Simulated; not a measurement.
# HfC (zincblende): a single-point run

The task is a single-point run on HfC (zincblende). The structure is shown as the input types it.

Program: an electronic-structure code. Level of theory: DFT r2SCAN, scalar-relativistic, plane waves, PAW. These are calculated values, not measurements.

## Step 1: The structure to begin with

It takes space group F-43m (No. 216, cubic). The conventional cell has a = 5.025 Å, b = 5.025 Å, c = 5.025 Å, α = 90.00°, β = 90.00°, γ = 90.00°. Around Hf (site symmetry -43m) lie 4 C at 2.18 Å. C (site symmetry -43m) is surrounded by 4 Hf at 2.18 Å.

Coordinates:

```
Hf C
1.0
     0.00000    2.51265    2.51265
     2.51265    0.00000    2.51265
     2.51265    2.51265    0.00000
Hf C
1 1
Direct
  0.00000 0.00000 0.00000
  0.25000 0.25000 0.25000
```

## Step 2: The calculation

input.yaml reads:

```yaml
crystal:
  lattice:
    - [0.0, 2.512653723, 2.512653723]
    - [2.512653723, 0.0, 2.512653723]
    - [2.512653723, 2.512653723, 0.0]
  atoms:
    - { symbol: Hf, position: [0.0, 0.0, 0.0] }
    - { symbol: C, position: [0.25, 0.25, 0.25] }
basis:
  ecutwfc: 500
  ecutrho_ratio: 4
kpoints:
  mp_grid: { grid: [12, 12, 12] }
hamiltonian:
  xc: r2scan
scf:
  occupations: { method: gaussian, width: 0.05 }
  max_iter: 60
output:
  forces: true
  stress: true
accuracy: 2.5
```

On the command line:

```
$ dft run input.yaml --threads 2 --pin off --max-ram 2662MiB --backend cpu --events-out ev --progress --plain --runs-dir out
```

The program printed:

```text
Error: YAML parse error: error: line 22 column 1: unknown variant `2.5`, expected one of low, medium, high
  --> <input>:22:1
   |
20 |   forces: true
21 |   stress: true
22 | accuracy: 2.5
   | ^ unknown variant `2.5`, expected one of low, medium, high
```

Wall time 0.02 s (2 threads of Arm Neoverse V1, shared host); peak memory 0.022 GiB.

## Step 3: Diagnosis

The program refused the input before any cycle. The line that matters: «line 22 column 1: unknown variant `2.5`, expected one of low, medium, high»

In the input, accuracy is 2.5. The parser can't turn the typed value into what the key holds.

What to do: delete accuracy (the default then holds).

## Step 4: Second try

Besides the cure, the input differs in scf.max_iter, output requests.

input.yaml, as its differences from that of step 2:

```diff
@@ -17,3 +17,2 @@
   occupations: { method: gaussian, width: 0.05 }
-  max_iter: 60
 output:
@@ -21,2 +20,2 @@
   stress: true
-accuracy: 2.5
+  eigenvalues: true
```

On the command line:

```
$ dft run input.yaml --threads 2 --pin off --max-ram 2662MiB --backend cpu --events-out ev --progress --plain --runs-dir out
```

The main lines of its log:

```text
[...]
Basis set: ecut = 500 eV, 821 PW (Γ), exchange–correlation on 108×108×108 points (64 copies of the dense FFT grid, shifted against one another)
[...]
k-points: 72 of 1728 (time reversal used)
[...]
SCF iter   1: F=—  HF=-15985.653378 eV  |F-HF|=—  |Δ(HF+E_count)|=         —  Δρ=1.68e-2  dr2=1.32e-1  dr2_τ=1.89e-1  ethr=1.77e-3  ⟨swp⟩=4.4  Hψ=5441  notcnv=0
preconditioner: auto → none  [insulator: Δε(μ)=0.793 eV  Ē_g=18.415 eV  σ=0.050 eV  W_gap=1.00  n_scr=14 (ndim 8)  ℏωp=34.9 eV  f_vac=0.000  D(μ)=0.00/eV (n_scr^D=0)  ε∞_Penn≈4.6]
SCF iter   2: F=—  HF=-15985.642182 eV  |F-HF|=—  |Δ(HF+E_count)|=   1.12e-2  Δρ=8.98e-3  dr2=2.06e-2  dr2_τ=7.09e-3  ethr=4.40e-4  ⟨swp⟩=2.2  Hψ=3041  notcnv=0
[...]
SCF iter   7: F=—  HF=-15985.639374 eV  |F-HF|=—  |Δ(HF+E_count)|=   1.11e-7  Δρ=1.62e-5  dr2=1.20e-7  dr2_τ=2.28e-9  ethr=8.99e-9  ⟨swp⟩=2.0  Hψ=1650  notcnv=0
SCF iter   8: F=-15985.639374 eV  HF=-15985.639374 eV  |F-HF|=5.75e-10  |Δ(HF+E_count)|=   8.83e-9  Δρ=1.96e-6  dr2=1.75e-9  dr2_τ=8.05e-11  ethr=3.33e-10  ⟨swp⟩=4.8  Hψ=5656  notcnv=0
[...]
SCF converged after 8 iterations
Free energy (F): -15985.639374 eV
[...]
E sigma→0 (E₀):  -15985.639374 eV
Fermi energy:    15.074157 eV
[...]
  P = ⅓ Tr σ = 0.1430 GPa (1.430 kbar)
[...]
```

It took 5.8 s on 2 threads of Arm Neoverse V1, shared host; peak memory 0.44 GiB.

## Step 5: Outcome

| quantity | value |
| --- | --- |
| first try | refused |
| cause | value of the wrong kind |
| second try | converged, 8 SCF cycles |
| energy (zero set by the potentials) | -15985.6394 eV |
| pressure | 0.14 GPa |
| gap on the mesh | 0.57 eV |
| largest force | 0.000 eV/Å |

**Reading.** The mended input goes through in 8 SCF cycles. The gap of the reference lacks spin-orbit coupling, though the cell holds Hf.

These are semilocal Kohn-Sham gaps, which aren't the measured quantity. Such gaps usually fall short of the measured ones.
